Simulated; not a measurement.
# Structure optimisation: magnesium, fcc

Theory: DFT, LDA (PW92), plane waves (420 eV) with PAW, scalar-relativistic. (PAW data from PBE, frozen cores regenerated.)

k-point mesh 12×12×12, Fermi-Dirac smearing 0.1 eV, no spin polarisation. Cell and atoms relax.

Starting structure:

```yaml
crystal:
  lattice:
    - [0.0, 2.2649029606, 2.2649029606]
    - [2.2649029606, 0.0, 2.2649029606]
    - [2.2649029606, 2.2649029606, 0.0]
  atoms:
    - { symbol: Mg, position: [0.0, 0.0, 0.0] }
hamiltonian:
  xc: lda
  pseudopotentials:
    kind: paw
    paw:
      Mg: "pseudopotentials/Mg.paw"
basis:
  ecutwfc: 420
  fft_grid_basis: typed
kpoints:
  mp_grid: { grid: [12, 12, 12], shift: [0, 0, 0] }
magnetization:
  spin_polarized: false
scf:
  occupations: { method: fermi_dirac, width: 0.1 }
relax:
  max_steps: 60
  f_tol: 0.01
  cell: {}
output:
  write_density: true
  write_potential: true
  elf: true
  volumetric_format: npy
```

Q: What cell does the relaxation end in?

A: Fm-3m with a = 4.433 Å; 21.78 Å³ per atom against 23.24 at the start (-6.3 %).

Q: How much energy does the relaxation gain?

A: 10.6 meV per atom.

Time and hardware: the run behind this took 2.6 s of wall time on 2 threads of Arm Neoverse V1. The host was shared with other jobs. The program was a development build.
